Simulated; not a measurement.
Level of theory: DFT PBE, scalar-relativistic, plane waves, PAW. All cells share a 420 eV cutoff and Γ-centred k meshes spaced at most about 0.3 Å⁻¹ (about 0.25 or finer for metals, 2π included). No spin polarisation.

Each guess is relaxed in cell and atoms at zero pressure, on a coarse mesh first where it starts far from rest and then on a converged one. The steps can't lower the symmetry of the start, but it can rise. Energies are static (0 K, no zero-point motion).

Two unrelaxed guesses for La₂F₃:

Guess 1.

```
La F
1.0
     4.59560    0.00000    0.00000
     0.00000    4.59560    0.00000
     0.00000    0.00000    4.59560
La F
2 3
Cartesian
  2.2978 2.2978 2.2978
  0.0000 0.0000 0.0000
  2.2978 0.0000 0.0000
  0.0000 2.2978 0.0000
  0.0000 0.0000 2.2978
```

Guess 2.

```
La F
1.0
     3.62575    0.00000    0.00000
     0.00000    3.62575    0.00000
     0.00000    0.00000    7.23208
La F
2 3
Direct
  0.00000 0.00000 0.69484
  0.00000 0.00000 0.30516
  0.50000 0.00000 0.50000
  0.00000 0.50000 0.50000
  0.00000 0.00000 0.00000
```

**Question.** Do they relax into the same structure? If not, which is lower?

**Answer.** No. Guess 2 ends lower, by 0.37 eV/atom. Guess 1: Pm-3m at 19.4 Å³/atom → Pm-3m at 22.9 Å³/atom; Guess 2: P4/mmm at 19.0 Å³/atom → P4/mmm at 22.8 Å³/atom. Counting F atoms around La (those within 1.25 times the shortest such distance or 1.15 times the sum of covalent radii, 1.27 where that leaves under three; a plus sign parts nearer from farther groups; the shortest distance is added where it exceeds 1.18 times the sum of covalent radii; a slash parts the counts of unlike sites), the end of guess 1 has La 6/12 from 3.4 Å and the end of guess 2 has La 1+4. End of guess 1. Conventional cell: a = 4.854 Å. La on its first site is surrounded by 12 F at 3.43 Å; La on its second site has 6 F at 2.43 Å; F is surrounded by 2 La at 2.43 Å, 4 La at 3.43 Å and 8 F at 3.43 Å. End of guess 2. Conventional cell: a = 3.736 Å, c = 8.171 Å. La has 1 F at 2.29 Å and 4 F at 2.59 Å; around F on a site of symmetry mmm lie 4 La at 2.59 Å and 4 F at 2.64 Å; F on a site of symmetry 4/mmm is surrounded by 2 La at 2.29 Å.

Ends held by symmetry can be saddle points. Neither end is the lowest form computed: that has the La2O3 (A sesquioxide) type, space group P-3m1 (No. 164) and lies 69 meV/atom below the better end. In P4/mmm, Pm-3m an odd number of electrons in the primitive cell allows no gap without spin; a larger cell or a magnetic state could open one. A magnetic state wasn't ruled out in cells without spin, among them P4/mmm, Pm-3m. Some types were kept out of the candidates beforehand, so the set may lack a known form.
